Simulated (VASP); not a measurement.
**AlP: electrostatic potential with PBE**

Crystal: AlP.

```
Al P
1.0
     3.86997    0.00000    0.00000
     0.00000    5.47297    0.00000
     0.00000    0.00000    3.94080
Al P
2 2
Direct
  0.00000 0.00000 0.00000
  0.50000 0.50000 0.50000
  0.00000 0.25000 0.50000
  0.50000 0.75000 0.00000
```

The cell was built by a generator and isn't the measured one.

```yaml
Program: VASP 6.6.1
Task: electrostatic potential
Functional: PBE
Potentials_or_basis: VASP PAW PBE potentials, release 64 (Al, P)
Cutoff: 520 eV
k_mesh: 6 × 5 × 6
Occupations: gaussian, width 0.02 eV
Spin: no spin polarisation
Further_INCAR_settings: ALGO = Normal; EDIFF = 1e-06
```

- Pressure: 0.0 GPa
- Largest force: 0.138 eV/Å
- Band gap on the k mesh: 1.56 eV

Forces in eV/Å, atoms in the order of the input:
```
Al   0.000  0.138  0.000
Al   0.000  0.138  0.000
P    0.000 -0.138  0.000
P    0.000 -0.138  0.000
```

Stress tensor (GPa, compression positive):
```
 1.37  0.00  0.00
 0.00  0.32  0.00
 0.00  0.00 -1.68
```

Levels at points of the mesh, in eV from the valence-band top:
```csv
k point,band 5,band 6,band 7,band 8,band 9,band 10,band 11,band 12
"(0.00, 0.00, 0.00)",-2.03,-0.07,-0.01,0.00,1.56,2.41,3.05,4.38
"(0.50, 0.00, 0.00)",-2.73,-2.73,-0.92,-0.92,3.60,3.60,5.97,5.97
"(0.00, 0.00, 0.50)",-2.77,-2.77,-0.85,-0.85,3.73,3.73,6.11,6.11
"(0.50, 0.00, 0.50)",-2.06,-2.06,-2.05,-2.05,1.62,1.62,2.48,2.48
```

Wall time 8.7 s on 4 MPI ranks on AMD EPYC 9R45 96-Core Processor (Zen 5), on a shared host, peak memory 0.18 GiB a rank.

Caveat: an odd mesh through Γ misses points on the zone boundary, where band edges often lie.
